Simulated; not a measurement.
Elements on the sites of an ideal bcc lattice, at a guessed lattice constant:

```
CELL_PARAMETERS angstrom
-4.67376 4.67376 -1.55792
-4.67376 -1.55792 4.67376
1.55792 4.67376 4.67376
ATOMIC_POSITIONS crystal
Ti 0.60000 0.10000 0.10000
Ti 0.20000 0.20000 0.20000
Ti 0.50000 0.00000 0.50000
Ti 0.60000 0.60000 0.60000
Ti 0.70000 0.20000 0.70000
V 0.00000 0.00000 0.00000
V 0.10000 0.60000 0.10000
V 0.80000 0.30000 0.30000
V 0.90000 0.90000 0.40000
V 0.90000 0.40000 0.90000
Rh 0.70000 0.70000 0.20000
Rh 0.30000 0.80000 0.30000
Rh 0.20000 0.70000 0.70000
Rh 0.80000 0.80000 0.80000
Rh 0.40000 0.90000 0.90000
Pt 0.50000 0.50000 0.00000
Pt 0.40000 0.40000 0.40000
Pt 0.00000 0.50000 0.50000
Pt 0.10000 0.10000 0.60000
Pt 0.30000 0.30000 0.80000
```

Cell and atoms were relaxed without symmetry on coarser meshes and computed once more. Method: DFT PBE, scalar-relativistic, plane waves, PAW.

Cutoff 420 eV; k points 5×6×5 on the computed 20-atom cell (Γ-centred); Gaussian smearing, width 0.10 eV; no spin polarisation.

The relaxation ran on 2×2×2 (shifted) k points with a smearing of 0.1 eV, from sites shaken by 0.02 Å.

Task: What does the relaxation give?

Result: A volume of 14.84 Å³/atom and no gap on the mesh. It lies 0.51 eV/atom below the elements' standard states (static lattices, no corrections for gases). The atoms leave their sites by 0.18 Å (root mean square) and 0.28 Å at most, and the cell stretches by up to 26.1 % at fixed volume, so the lattice hasn't survived.

```
Ti V Rh Pt
1.0
    -4.19328    5.86446   -1.41827
    -4.12082   -1.95009    4.05164
     1.43481    5.85468    4.11432
Ti V Rh Pt
5 5 5 5
Direct
  0.63170 0.07993 0.10039
  0.22019 0.18604 0.20606
  0.46397 0.00374 0.51059
  0.58253 0.61151 0.62795
  0.69672 0.18036 0.70184
  0.01491 0.99604 0.98112
  0.11443 0.63896 0.09839
  0.81316 0.30662 0.28437
  0.88516 0.90566 0.37120
  0.90980 0.43344 0.89823
  0.70134 0.68677 0.20673
  0.29972 0.80542 0.30088
  0.18585 0.70127 0.70860
  0.79913 0.80566 0.78756
  0.39630 0.89985 0.90572
  0.51803 0.48407 0.99755
  0.41486 0.38954 0.40549
  0.98706 0.50330 0.48196
  0.07849 0.10822 0.60685
  0.28075 0.30608 0.82805
```

The final mesh leaves forces up to 0.19 eV/Å and stresses up to 0.4 GPa: the relaxation ran on a coarser mesh, so the cell's shape, its bonds and its energy belong partly to that mesh.

Spin-orbit coupling is left out, which matters for the bands of heavy elements.

Cost: 2 runs of about 28 core-minutes in all (earlier runs that led there not counted), on Arm Neoverse V2 (shared hosts).